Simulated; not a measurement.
Theory: DFT PBE, scalar-relativistic, plane waves, PAW. All cells share a 420 eV cutoff and Γ-centred k meshes spaced at most about 0.3 Å⁻¹ (about 0.25 or finer for metals, 2π included). Spin is collinear in cells that carry moments; the others ran without spin or lost their moments.

Temperature and zero-point effects are left out.

Compare these two cells of TlPdCl3, each relaxed at this level.

A. (no moments)

```cif
data_structure
_symmetry_space_group_name_H-M 'Pm-3m'
_symmetry_Int_Tables_number 221
_cell_length_a 4.9761
_cell_length_b 4.9761
_cell_length_c 4.9761
_cell_angle_alpha 90.000
_cell_angle_beta 90.000
_cell_angle_gamma 90.000
_cell_volume 123.22
loop_
_atom_site_label
_atom_site_type_symbol
_atom_site_symmetry_multiplicity
_atom_site_Wyckoff_symbol
_atom_site_fract_x
_atom_site_fract_y
_atom_site_fract_z
_atom_site_occupancy
Tl1 Tl 1 b 0.50000 0.50000 0.50000 1
Pd1 Pd 1 a 0.00000 0.00000 0.00000 1
Cl1 Cl 3 d 0.50000 0.00000 0.00000 1
```

B. (parallel moments up to 0.6 μB)

```cif
data_structure
_symmetry_space_group_name_H-M 'Pm-3m'
_symmetry_Int_Tables_number 221
_cell_length_a 5.3574
_cell_length_b 5.3574
_cell_length_c 5.3574
_cell_angle_alpha 90.000
_cell_angle_beta 90.000
_cell_angle_gamma 90.000
_cell_volume 153.77
loop_
_atom_site_label
_atom_site_type_symbol
_atom_site_symmetry_multiplicity
_atom_site_Wyckoff_symbol
_atom_site_fract_x
_atom_site_fract_y
_atom_site_fract_z
_atom_site_occupancy
Tl1 Tl 1 b 0.50000 0.50000 0.50000 1
Pd1 Pd 1 a 0.00000 0.00000 0.00000 1
Cl1 Cl 3 c 0.00000 0.50000 0.50000 1
```

Question: Which arrangement of the elements on these sites is preferred, and by what margin?

Answer: A is lower, by 0.71 eV/atom. The two share one framework of sites and differ in which element sits where. A has the cubic perovskite type, space group Pm-3m (No. 221), 24.6 Å³/atom and no gap on its mesh; B has the cubic perovskite type, space group Pm-3m (No. 221), 30.8 Å³/atom and no gap. Counting Cl atoms around Pd and Tl (those within 1.25 times the shortest such distance or 1.15 times the sum of covalent radii; the shortest distance is added where it is long for a bond), A has Tl 12 from 3.5 Å, Pd 6 and B has Tl 6, Pd 12 from 3.8 Å. Their magnetic states differ too. The denser one is the lower, and pressure would at first widen the difference. Both come from invented guesses. Shaken at random and relaxed again, A came back.

These runs have no spin–orbit coupling, which can matter for Tl. Another magnetic order may lie lower.
